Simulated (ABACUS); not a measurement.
Runs of ABACUS 3.10.1 on CrN. Symmetry: Pm-3m, No. 221, cubic system. Conventional cell: a = 2.509 Å, b = 2.509 Å, c = 2.509 Å, α = 90.00°, β = 90.00°, γ = 90.00°. Cr (site symmetry m-3m) has 8 N at 2.17 Å as nearest neighbours. N (site symmetry m-3m) is surrounded by 8 Cr at 2.17 Å. The cell was built by a generator and needn't be a form met in nature.

```tsv
level	gap on the mesh (eV)	pressure (GPa)	moment (μB)
SCAN	none	-5.5	1.41
BLYP	none	-0.5	1.20
TPSS	none	-3.7	(a)
SOGGA	none	-5.5	1.12
PBEsol	none	-5.0	1.12
LDA	none	-7.0	0.97
```

Alike in all rows: task relaxation of cell and atoms; potentials or basis SG15 ONCV 1.2 PBE, plane waves; spin collinear, ferromagnetic start; cell relaxed; k mesh 8 × 8 × 8; cutoff (eV) 1293; smearing fermi-dirac 0.05 eV.

**Question.** Estimate the missing entries.

**Answer.** (a) 1.21.

Caveats: one lattice vector was held during the relaxation; the potentials were made for another functional, which shifts forces and pressure; a cell with one magnetic atom can't hold antiferromagnetic order, which such compounds often take.

A gap of «none» marks a metal or a gap under the smearing width.

Runs at the PBE level aren't shown here.

Wall-clock times with 2 atoms in the input: BLYP cell relaxation, 33 s; PBEsol cell relaxation, 45 s; LDA cell relaxation, 45 s; SOGGA cell relaxation, 48 s; SCAN cell relaxation, 3.2 min; TPSS cell relaxation, 4.9 min. They ran on 4 MPI ranks of AMD EPYC 7R43 (Zen 3). Each time covers all that its run computed. The hosts were shared with other jobs.
